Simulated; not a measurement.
# What DFT gives for Y2Pt2Pb

```
Y Pt Pb
1.0
     7.67887    0.00000    0.00000
     0.00000    7.67887    0.00000
     0.00000    0.00000    3.65430
Y Pt Pb
4 4 2
Direct
  0.17440 0.67440 0.50000
  0.32560 0.17440 0.50000
  0.82560 0.32560 0.50000
  0.67440 0.82560 0.50000
  0.37630 0.87630 0.00000
  0.12370 0.37630 0.00000
  0.62370 0.12370 0.00000
  0.87630 0.62370 0.00000
  0.00000 0.00000 0.00000
  0.50000 0.50000 0.00000
```

Single point with r2SCAN, no spin polarisation. Cutoff 500 eV, PAW datasets, 5×5×9 Γ-centred k mesh, fermi-dirac filling (width 0.1 eV).

Question: Which element gives electrons and which takes them?

Answer: Bader charges in e: Y +1.75, Pt -1.53, Pb -0.44. In the mean Y gives up most and Pt takes most.

Question: Is the cell too large or too small?

Answer: The pressure is 5.2 GPa (compression positive), so with the atoms held at these fractions the cell would first expand. The principal stresses 3.8, 6.0, 6.0 GPa differ, so its shape would change too.

Question: Which atom feels the largest force, and which way?

Answer: The largest is on Pt5 (and as large on other atoms): 0.44 eV/Å, components (-0.31, -0.31, 0.00). It makes 180° with the line to a nearest neighbour, Pt7 at 2.69 Å, pointing away from it.

Question: Describe some of the short contacts.

Answer: Pt–Pt at 2.69 Å: least valence density 0.43 e/Å³ and ELF 0.27 there. Y–Pt at 2.85 Å: least valence density 0.28 e/Å³ and ELF 0.21 there. Pt–Pb at 3.04 Å: least valence density 0.26 e/Å³ and ELF 0.28 there. These are pseudo-fields; inside the PAW spheres they differ from the all-electron ones.

Question: Is there a gap?

Answer: It is a metal, with about 4.4 states/eV a cell as the mean within 0.25 eV of the Fermi level, mostly Y d (43 %), Pb p (20 %) and Pt d (15 %).

Origin: a known structure type with other elements, at an estimated volume, so it need not be a known compound.

The run behind this (10 atoms in its input) took 5.5 min on one thread (processor not recorded). The program was a development build.
